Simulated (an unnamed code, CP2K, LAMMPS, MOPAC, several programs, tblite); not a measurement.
# Many methods on one cell: ZnHg3S4 (ordering on zincblende)

ZnHg3S4, ordered on the zincblende lattice (I-42m) with 8 atoms a cell, relaxed with r2SCAN in the unnamed code, was computed with several methods. Space group I-42m (No. 121), tetragonal; a = 5.792 Å, c = 11.547 Å in the conventional setting, 24.21 Å³ an atom. Around Zn lie 4 S at 2.34 Å; around S lie 1 Zn at 2.34 Å and 3 Hg at 2.56–2.57 Å; around Hg lie 4 S at 2.56 Å; around Hg lie 4 S at 2.57 Å. Note: simulated data, non-magnetic, for a generated structure that need not be the stable one.

```cif
data_structure
_symmetry_space_group_name_H-M 'P 1'
_symmetry_Int_Tables_number 1
_cell_length_a 7.0786
_cell_length_b 7.0786
_cell_length_c 7.0786
_cell_angle_alpha 131.705
_cell_angle_beta 131.705
_cell_angle_gamma 70.696
_cell_volume 193.66
loop_
_atom_site_label
_atom_site_type_symbol
_atom_site_fract_x
_atom_site_fract_y
_atom_site_fract_z
_atom_site_occupancy
Zn1 Zn 0.00000 0.00000 0.00000 1
S1 S 0.35034 0.35034 0.46598 1
Hg1 Hg 0.75000 0.25000 0.50000 1
S2 S 0.11564 0.64966 0.00000 1
Hg2 Hg 0.50000 0.50000 0.00000 1
S3 S 0.88436 0.88436 0.53402 1
Hg3 Hg 0.25000 0.75000 0.50000 1
S4 S 0.64966 0.11564 0.00000 1
```

Gaps and times are for a single point on this cell; volume and bulk modulus come from each method's own relaxation or energy curve at fixed shape, which is too stiff where a cell has free coordinates or axes. Times are rough, from shared hosts (Arm Neoverse V1), and each method has its own mesh and cell size. A double dagger marks a value from a curve with shape and coordinates held. A star marks a curve whose lowest point is an end point. PM6 (MOPAC), PM7 (MOPAC), GFN1-xTB (tblite), GFN2-xTB (tblite) treat a cluster of cells at its zone centre, which samples few k points: where these miss a band edge, the gap comes out too large for that reason alone. Gaps from k meshes are read at a limited set of points (mesh, symmetry points, PBE's band edges), so each method's own least gap may be somewhat smaller. Force fields have no electrons; where one was fitted to this phase, its volume and modulus reflect the fit. xTB and the PM methods were fitted mostly to molecules, and can miss a solid's gap by electronvolts. Minimal bases can be far off for gaps. d marks a direct gap, i an indirect one (no mark: not told apart), a dash a value that wasn't computed or didn't pass its checks.

| method | kind | gap (eV) | own volume (Å³/atom) | bulk modulus (GPa) | atoms computed | processor time |
| --- | --- | --- | --- | --- | --- | --- |
| CdTeZnSeHgS0.sw (LAMMPS) | force field | – | 23.72 | 69‡ | 8 | – |
| GFN1-xTB (tblite) | tight binding | 0 | 23.97‡ | 49‡ | 64 | – |
| GFN2-xTB (tblite) | tight binding | 0 | – | – | 64 | – |
| light PBE (260 eV, its own mesh) | light plane-wave | 0.06 d | – | – | 8 | 5.7 s |
| PM7 (MOPAC) | semi-empirical | 4.84 | 21.65*‡ | – | 64 | – |
| PM6 (MOPAC) | semi-empirical | 4.21 | – | – | 64 | – |
| PBE/SZV (CP2K) | small basis | 0 | 24.57‡ | 79‡ | 8 | – |
| PBE | semilocal | 0.04 d | 24.97 | 55‡ | 8 | 41 s |
| PBE/DZVP (CP2K) | small basis | 0.06 d | 25.26‡ | 54‡ | 8 | – |
| r2SCAN | semilocal | 0.37 d | 24.21 | 63‡ | 8 | 92 s |

Against r2SCAN (0.37 eV) the nearest gap at the points sampled is that of PBE/DZVP (CP2K) (-0.30 eV) and the farthest that of PM7 (MOPAC) (+4.47 eV). r2SCAN is only a yardstick of convenience: semilocal gaps usually lie below measured ones, which GLLB-SC and hybrids aim to mend.

Volumes against r2SCAN's: CdTeZnSeHgS0.sw (LAMMPS) -2.0 %, PBE +3.1 %.

Spin-orbit coupling is left out; in compounds of Pb, Bi, Tl or Hg it can lower a gap by up to about 1 eV, split its edges or invert the bands.
